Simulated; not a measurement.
A free-standing honeycomb monolayer of NaI at its r2SCAN geometry, run at 4 levels of theory. All values are calculated for a non-magnetic cell, which may be hypothetical.

The LDA input:
```yaml
crystal:
  lattice:
    - [5.1955879575, 0.0, 0.0]
    - [-2.5977939788, 4.4995111588, 0.0]
    - [0.0, 0.0, 24.6]
  atoms:
    - { symbol: Na, position: [0.3333333333, 0.6666666667, 0.333157724] }
    - { symbol: I, position: [0.6666666667, 0.3333333333, 0.3335089427] }
  periodic: [true, true, false]
kpoints:
  mp_grid: { grid: [6, 6, 1] }
  band_path:
    path: [[0.0, 0.0, 0.0], [0.5, 0.0, 0.0], [0.3333333333, 0.3333333333, 0.0]]
    npoints: 1
hamiltonian:
  xc: lda
scf:
  occupations: { method: fixed }
  n_extra_bands: 4
output:
  forces: true
  stress: true
  eigenvalues: true
  write_density: true
  write_potential: true
  elf: true
  volumetric_format: npy
```

Main results, then, where recorded, the levels near the gap in eV from the Fermi energy (columns number the bands from 0), one row a point of the path (Γ, M, K):
```
Crystal: 2 atoms, lattice volume = 575.089 Å³
Symmetry: 6 space group operations
Space group: P3m1 (ITA 156)
```
```
Basis set: ecut = 420 eV, 11237 PW (Γ)
Bands: 17, of which v1, the nominal top of the filled ones, is band 13 counted from 1 (12 counted from 0)
k-points: 7 of 36 (time reversal used)
Free energy (F): -8824.429526 eV
Fermi energy:    -6.332180 eV
--- Forces (eV/Å), atoms counted from 1 ---
  atom   1  Na      0.00000      0.00000      0.00323
  atom   2  I       0.00000      0.00000    -0.00316
--- 2D stress c σ (N/m, compression-positive) ---
       -0.476431       0.000000       0.000000
        0.000000      -0.476431       0.000000
        0.000000       0.000000       0.000000
  P = ½ c Tr σ = -0.4764 N/m
```
```tsv
band_10	band_11	band_12	band_13	band_14	band_15
-0.202	-0.199	-0.199	3.920	5.914	6.227
-1.039	-0.358	-0.023	5.360	5.987	6.957
-0.857	-0.714	0.000	6.323	6.459	6.862
```

The LDA gap is indirect, 3.92 eV (K to Γ), below the direct gap of 4.12 eV at Γ.

Q: Another run on the same cell gave
```
Basis set: ecut = 500 eV, 14657 PW (Γ)
Bands: 17, of which v1, the nominal top of the filled ones, is band 13 counted from 1 (12 counted from 0)
k-points: 7 of 36 (time reversal used)
Free energy (F): -9019.161735 eV
Fermi energy:    -6.419628 eV
--- Forces (eV/Å), atoms counted from 1 ---
  atom   1  Na      0.00000      0.00000      0.00269
  atom   2  I       0.00000      0.00000    -0.00276
--- 2D stress c σ (N/m, compression-positive) ---
       -0.048655       0.000000       0.000000
        0.000000      -0.048655       0.000000
        0.000000       0.000000       0.000000
  P = ½ c Tr σ = -0.0487 N/m
```
```tsv
band_10	band_11	band_12	band_13	band_14	band_15
-0.190	-0.186	-0.186	4.861	6.407	6.636
-0.966	-0.338	-0.022	6.276	6.723	7.719
-0.780	-0.680	0.000	7.100	7.407	7.603
```
Which level of theory gave it?

A: It is r2SCAN, on 6×6×1; the blocks that differ from the first input, but for the band path:
```yaml
hamiltonian:
  xc: r2scan
```
r2SCAN gives an indirect gap of 4.86 eV, from K to Γ; the least direct gap is 5.05 eV at Γ. The mean stress is close to zero (-0.05 N/m).

Q: In the first input these blocks are replaced (the band path and keys that only write files left aside):
```yaml
hamiltonian:
  xc: r2scanh
```
What comes out?

A:
```
Basis set: ecut = 500 eV, 14657 PW (Γ)
Bands: 17, of which v1, the nominal top of the filled ones, is band 13 counted from 1 (12 counted from 0)
k-points: 7 of 36 (time reversal used)
Exchange kernel: α = 0.1000, full range, Wigner–Seitz truncation, v(0) = 25898.1380 eV·Å³, q-mesh 6×6×1
hybrid outer 1: dexx = +6.394e-5 eV, tail = 4.69e-7 eV
hybrid outer 2: dexx = +3.369e-9 eV, tail = 6.34e-10 eV, Δε = 6.23e-4 eV, ΔF = 2.33e-4 eV/Å
Free energy (F): -9019.140782 eV
Fermi energy:    -6.817180 eV
--- Forces (eV/Å), atoms counted from 1 ---
  atom   1  Na      0.00000      0.00000      0.00284
  atom   2  I       0.00000      0.00000    -0.00267
--- 2D stress c σ (N/m, compression-positive) ---
       -0.065015       0.000000       0.000000
        0.000000      -0.065015       0.000000
        0.000000       0.000000       0.000000
  P = ½ c Tr σ = -0.0650 N/m
```
```tsv
band_10	band_11	band_12	band_13	band_14	band_15
-0.195	-0.176	-0.176	5.412	6.851	7.069
-0.986	-0.335	-0.022	6.856	7.268	8.232
-0.792	-0.690	0.000	7.657	7.991	8.142
```
r2SCANh gives an indirect gap of 5.41 eV, from K to Γ; the least direct gap is 5.59 eV at Γ. The mean stress, -0.1 N/m, is small, and the program warns that its thresholds are loose for a hybrid's stress.

HSE06. Against the first input these blocks differ (the band path and keys that only write files left aside):
```yaml
hamiltonian:
  xc: hse06
```

```
Basis set: ecut = 420 eV, 11237 PW (Γ)
Bands: 17, of which v1, the nominal top of the filled ones, is band 13 counted from 1 (12 counted from 0)
k-points: 7 of 36 (time reversal used)
Exchange kernel: α = 0.2500, screened, ω = 0.2079 Å⁻¹, Wigner–Seitz truncation, v(0) = 1046.8953 eV·Å³, q-mesh 6×6×1
hybrid outer 1: dexx = +2.518e-3 eV, tail = 1.05e-5 eV
hybrid outer 2: dexx = +1.411e-7 eV, tail = 4.85e-9 eV, Δε = 3.40e-3 eV, ΔF = 1.27e-3 eV/Å
Free energy (F): -9006.557730 eV
Fermi energy:    -6.828132 eV
--- Forces (eV/Å), atoms counted from 1 ---
  atom   1  Na      0.00000      0.00000      0.00285
  atom   2  I       0.00000      0.00000    -0.00309
--- 2D stress c σ (N/m, compression-positive) ---
       -0.032046       0.000000       0.000000
        0.000000      -0.032046       0.000000
        0.000000       0.000000       0.000000
  P = ½ c Tr σ = -0.0320 N/m
```
```tsv
band_10	band_11	band_12	band_13	band_14	band_15
-0.197	-0.178	-0.178	5.079	6.557	6.890
-1.016	-0.341	-0.022	6.554	6.948	7.879
-0.827	-0.696	0.000	7.326	7.614	7.823
```

With HSE06 the valence top lies at K and the conduction bottom at Γ, 5.08 eV higher; the smallest vertical gap, at Γ, is 5.26 eV. The mean stress, 0.0 N/m, is small, and the program warns that its thresholds are loose for a hybrid's stress.

Totals of different functionals can't be compared.

No spin-orbit coupling is included; it can move band edges with weight on the heavy atoms by tenths of an eV.

For some runs the program warns that the potential is rough where the density is thin, which bears on empty states near the vacuum.

Time and hardware: 7 timed runs behind this (inputs of 2 atoms) needed 3.8 to 40 s of wall time each (median 7.6 s), on 2 threads of AMD EPYC 7R13 (Zen 3), plus one NVIDIA H100 GPU for 4 of the runs. Among them: LDA single point, 3.8 s on 2 threads; r2SCAN relaxation, 4.3 s on one NVIDIA H100 GPU, with 2 threads; r2SCAN single point, 11 s on 2 threads; HSE06 single point, 27 s on one NVIDIA H100 GPU, with 2 threads; r2SCANh single point, 40 s on one NVIDIA H100 GPU, with 2 threads. Each time covers all that its run computed. The hosts were shared, and the program was a development build.
